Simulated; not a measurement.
Theory: DFT PBE, scalar-relativistic, plane waves, PAW. Cutoff 420 eV, Γ-centred 12×12×12 mesh (4-atom cell), Gaussian smearing of 0.10 eV, no spin polarisation.

Formation energies are uncorrected and count from the elements' standard states at the same level.

Q: Propose a candidate for a cubic metal that holds Sc and 1 more element, with a formation energy near −0.45 eV/atom and about 17 Å³ per atom, in a cell of 4 atoms. Its symmetry should be Pm-3m (No. 221).

A: ScAl₃, space group Pm-3m (No. 221). Sc has 12 Al at 2.90 Å; Al has 4 Sc at 2.90 Å and 8 Al at 2.90 Å.

Space group Pm-3m (No. 221). a = 4.106 Å, b = 4.106 Å, c = 4.106 Å, α = 90.00°, β = 90.00°, γ = 90.00°
```csv
atom,site,symmetry,x,y,z
Sc,1a,m-3m,0.0000,0.0000,0.0000
Al,3c,4/mm.m,0.0000,0.5000,0.5000
```

The volume per atom is 17.30 Å³, the density is 3.02 g/cm³ and the energy over the elements is −0.45 eV/atom. The gap on the 12×12×12 mesh of the 4-atom cell is 0 eV (a metal).

It was reached by relaxing an invented guess, and it needn't be the stable form of this composition. Other answers may fit too; this one was computed.

Symmetry constrained the relaxation, so the result can be a saddle point.

Wall-clock times with 4 atoms in the input, where recorded: PBE single point (2 runs), 1.2 to 4.9 s each; PBE cell relaxation (2 runs), 6.8 to 26 s each. They ran on one thread of Intel Xeon Platinum 8259CL (Skylake/Cascade Lake). This isn't a like-for-like benchmark. The hosts were shared, so the times are rough. The program was a development build.
